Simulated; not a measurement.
Structure: SiS2 in the 3R-MoS2-type structure, at its r2SCAN+rVV10 minimum. Space group R3m (No. 160), trigonal; a = 3.227 Å, c = 18.030 Å in the conventional setting, 18.06 Å³ an atom. Si has 6 S at 2.36 Å; S has 3 Si at 2.36 Å.

```
Si S
1.0
     1.61326    0.93142    6.00994
    -1.61326    0.93142    6.00994
     0.00000   -1.86284    6.00994
Si S
1 2
Direct
  0.00000 0.00000 0.00000
  0.41364 0.41364 0.41364
  0.25303 0.25303 0.25303
```

3 runs of a PAW code on this cell differ in the functional (and in the settings that go with it). Levels are in eV from each run's valence top; v1 is the last filled band, c1 the first empty one.

Run A, mean stress -0.8 GPa (compression positive):

| point | v5 | v3 | v1 | c1 | c2 | c3 |
| --- | --- | --- | --- | --- | --- | --- |
| Γ | -1.73 | -1.72 | -0.10 | 2.54 | 4.87 | 4.87 |
| T | -4.02 | -1.77 | 0.00 | 3.20 | 4.83 | 4.83 |
| H₂ | -7.33 | -4.98 | -1.05 | 2.18 | 3.07 | 7.18 |

Run B, mean stress +2.3 GPa (compression positive):

| point | v5 | v3 | v1 | c1 | c2 | c3 |
| --- | --- | --- | --- | --- | --- | --- |
| Γ | -1.55 | -1.47 | -0.09 | 1.67 | 3.89 | 3.89 |
| T | -3.56 | -1.60 | 0.00 | 2.28 | 3.86 | 3.86 |
| H₂ | -6.70 | -4.51 | -0.88 | 1.36 | 2.23 | 6.07 |

Run C, mean stress -1.0 GPa (compression positive):

| point | v5 | v3 | v1 | c1 | c2 | c3 |
| --- | --- | --- | --- | --- | --- | --- |
| Γ | -1.74 | -1.72 | -0.10 | 3.23 | 5.60 | 5.60 |
| T | -4.08 | -1.77 | 0.00 | 3.91 | 5.56 | 5.56 |
| H₂ | -7.39 | -5.02 | -1.06 | 2.90 | 3.79 | 7.93 |

Problem. Match the runs to PBE, HSE06, PBE0.

Solution. A is HSE06, B is PBE, C is PBE0. In order of the gap: PBE 0.09, HSE06 0.77, PBE0 1.47 eV.

Values at 0 K without nuclear motion; spin polarisation is off, and the phase may be a hypothetical one.

The stress of a hybrid is loosely converged in these runs.

Gaps or overlaps of about a tenth of an eV are at the limit of these meshes: between the points read a gap can be smaller or closed.

Time and hardware: 5 timed runs behind this (inputs of 3 atoms) needed 15 s to 10 min of wall time each (median 4 min), on 2 threads (processor not recorded). Among them: PBE band structure, 15 s; r2SCAN+rVV10 relaxation, 4 min; PBE0 single point, 9.2 min; HSE06 single point, 10 min. Launch command: `dft run input.yaml --threads 2 --pin off --max-ram 2211MiB --backend cpu --events-out ev --progress --plain --runs-dir out`. This isn't a like-for-like benchmark. The program was a development build.
